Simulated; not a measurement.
This session for a comparison of enthalpies under pressure of two structures of TiB2 with the Python package of the program (0.2.0) holds a mistake.

Run as a notebook:

In [1]:
```python
import warnings

import dft as az
import numpy as np

params = {
    "cutoff": 510,
    "xc": "PBE",
    "kmesh": (4, 4, 4),
    "kspacing": 0.3,
    "filling": "gaussian",
    "width_ev": 0.1,
}
```

In [2]:
```python
def fluorite(A, B, a):
    return (
        az.Lattice.fcc(a)
        .space_group(225)
        .atom(A, (0, 0, 0))
        .atom(B, (0.25, 0.25, 0.25))
        .primitive()
    )


def alb2(A, B, a):
    return (
        az.Lattice.from_parameters(a, a, 1.1 * a, alpha=90, beta=90, gamma=120)
        .space_group(191)
        .atom(A, (0, 0, 0))
        .atom(B, (1 / 3, 2 / 3, 0.5))
    )
```

In [3]:
```python
def run_phase(name, crystal, pressure=0.0):
    calc = (
        crystal.calculation()
        .basis(params["cutoff"])  # cutoff of the orbital basis
        .functional(params["xc"])
        .kpoints(*params["kmesh"], spacing=params["kspacing"])  # the mesh must be finer for metals
        .occupations(params["filling"], width=params["width_ev"])  # smearing steadies the SCF of a metal
    )
    calc = calc.relax(force_tolerance=0.02, max_steps=30, cell=True, pressure=pressure)
    return calc.run(threads=1, pin="off")
```

In [4]:
```python
def volume_per_atom(outcome):
    return abs(np.linalg.det(outcome.lattice.cell_ang)) / len(outcome.lattice.sites)

warnings.simplefilter("ignore", az.DeckWarning)
```

In [5]:
```python
phases = {}
phases["fluorite"] = fluorite("Ti", "B", 4.76)
phases["AlB2"] = alb2("Ti", "B", 3.0)

# enthalpy per atom at each pressure
pressures = [0, 5, 10, 20]
enthalpy, volume = {name: [] for name in phases}, {name: [] for name in phases}
for p in pressures:
    for name, crystal in phases.items():
        o = run_phase(name, crystal, pressure=p)
        volume[name].append(volume_per_atom(o))
        enthalpy[name].append(o.report["energy_sigma0_ev"] / len(o.lattice.sites) + p * volume[name][-1] / 160.21766)
gap = np.array(enthalpy["AlB2"]) - np.array(enthalpy["fluorite"])
rows = [(p, va, vb, 1000 * d) for p, va, vb, d in zip(pressures, volume["fluorite"], volume["AlB2"], gap)]
print("   P (GPa)  V fluorite (A^3/atom)  V AlB2 (A^3/atom)  H(AlB2) - H(fluorite) (meV/atom)")
for row in rows:
    print(f"{row[0]:10d}  {row[1]:21.3f}  {row[2]:17.3f}  {row[3]:+32.1f}")
crossings = [p0 - g0 * (p1 - p0) / (g1 - g0) for p0, p1, g0, g1 in zip(pressures, pressures[1:], gap, gap[1:]) if g0 * g1 < 0]
print("crossing near", [round(float(p), 1) for p in crossings], "GPa") if crossings else print("no crossing in this range")
```
```text
Traceback (most recent call last):
  File "<cell 5>", line 10, in <module>
    o = run_phase(name, crystal, pressure=p)
  File "<cell 3>", line 3, in run_phase
    crystal.calculation()
    ~~~~~~~~~~~~~~~~~~~~~
    .basis(params["cutoff"])  # cutoff of the orbital basis
    ~~~~~~~~~~~~~~~~~~~~~~~~~~~~~~~~~~~~~~~~~~~~~~~~~~~~~~~
    .functional(params["xc"])
    ~~~~~~~~~~~~~~~~~~~~~~~~~
    .kpoints(*params["kmesh"], spacing=params["kspacing"])  # the mesh must be finer for metals
    ~~~~~~~~^^^^^^^^^^^^^^^^^^^^^^^^^^^^^^^^^^^^^^^^^^^^^^
  ...
dft.errors.InputError: .kpoints(mesh=…, spacing=…): a call gives one of these, and each replaces what the others stated  [kpoints.mp_grid]
```

What is wrong, and how is it mended?

The fault: mesh divisions and a spacing exclude each other. Mended:

```diff
--- before
+++ after
@@
     "xc": "PBE",
-    "kmesh": (4, 4, 4),
-    "kspacing": 0.3,
+    "kspacing": 0.33,
     "filling": "gaussian",
@@
         .functional(params["xc"])
-        .kpoints(*params["kmesh"], spacing=params["kspacing"])  # the mesh must be finer for metals
+        .kpoints(spacing=params["kspacing"])  # the mesh must be finer for metals
         .occupations(params["filling"], width=params["width_ev"])  # smearing steadies the SCF of a metal
```

Run as a notebook:

```python
import warnings

import dft as az
import numpy as np

params = {
    "cutoff": 510,
    "xc": "PBE",
    "kspacing": 0.33,
    "filling": "gaussian",
    "width_ev": 0.1,
}
```

```python
def fluorite(A, B, a):
    return (
        az.Lattice.fcc(a)
        .space_group(225)
        .atom(A, (0, 0, 0))
        .atom(B, (0.25, 0.25, 0.25))
        .primitive()
    )


def alb2(A, B, a):
    return (
        az.Lattice.from_parameters(a, a, 1.1 * a, alpha=90, beta=90, gamma=120)
        .space_group(191)
        .atom(A, (0, 0, 0))
        .atom(B, (1 / 3, 2 / 3, 0.5))
    )
```

```python
def run_phase(name, crystal, pressure=0.0):
    calc = (
        crystal.calculation()
        .basis(params["cutoff"])  # cutoff of the orbital basis
        .functional(params["xc"])
        .kpoints(spacing=params["kspacing"])  # the mesh must be finer for metals
        .occupations(params["filling"], width=params["width_ev"])  # smearing steadies the SCF of a metal
    )
    calc = calc.relax(force_tolerance=0.02, max_steps=30, cell=True, pressure=pressure)
    return calc.run(threads=1, pin="off")
```

```python
def volume_per_atom(outcome):
    return abs(np.linalg.det(outcome.lattice.cell_ang)) / len(outcome.lattice.sites)

warnings.simplefilter("ignore", az.DeckWarning)
```

```python
phases = {}
phases["fluorite"] = fluorite("Ti", "B", 4.76)
phases["AlB2"] = alb2("Ti", "B", 3.0)

# enthalpy per atom at each pressure
pressures = [0, 5, 10, 20]
enthalpy, volume = {name: [] for name in phases}, {name: [] for name in phases}
for p in pressures:
    for name, crystal in phases.items():
        o = run_phase(name, crystal, pressure=p)
        volume[name].append(volume_per_atom(o))
        enthalpy[name].append(o.report["energy_sigma0_ev"] / len(o.lattice.sites) + p * volume[name][-1] / 160.21766)
gap = np.array(enthalpy["AlB2"]) - np.array(enthalpy["fluorite"])
rows = [(p, va, vb, 1000 * d) for p, va, vb, d in zip(pressures, volume["fluorite"], volume["AlB2"], gap)]
print("   P (GPa)  V fluorite (A^3/atom)  V AlB2 (A^3/atom)  H(AlB2) - H(fluorite) (meV/atom)")
for row in rows:
    print(f"{row[0]:10d}  {row[1]:21.3f}  {row[2]:17.3f}  {row[3]:+32.1f}")
crossings = [p0 - g0 * (p1 - p0) / (g1 - g0) for p0, p1, g0, g1 in zip(pressures, pressures[1:], gap, gap[1:]) if g0 * g1 < 0]
print("crossing near", [round(float(p), 1) for p in crossings], "GPa") if crossings else print("no crossing in this range")
```

       P (GPa)  V fluorite (A^3/atom)  V AlB2 (A^3/atom)  H(AlB2) - H(fluorite) (meV/atom)
             0                 11.040              8.555                           -1718.9
             5                 10.699              8.392                           -1793.6
            10                 10.405              8.243                           -1863.3
            20                  9.908              7.980                           -1990.8
    no crossing in this range

Notes:
- Spin is left out of this run.
- At a fixed pressure a relaxation lowers the enthalpy F + PV, while F alone can rise.
- Only these two structures are compared, at zero temperature and with their symmetry kept; either may be hypothetical, and another phase may be lower than both. Differences under about 40 meV an atom lie within the error of mesh and functional.
- The cells are prototypes set up for this calculation and needn't exist.
- Finished in 35 s on 1 thread of Arm Neoverse V2 (shared host), peak memory 0.39 GiB.

(Lines on the test bed's own set-up are left out of the output.)
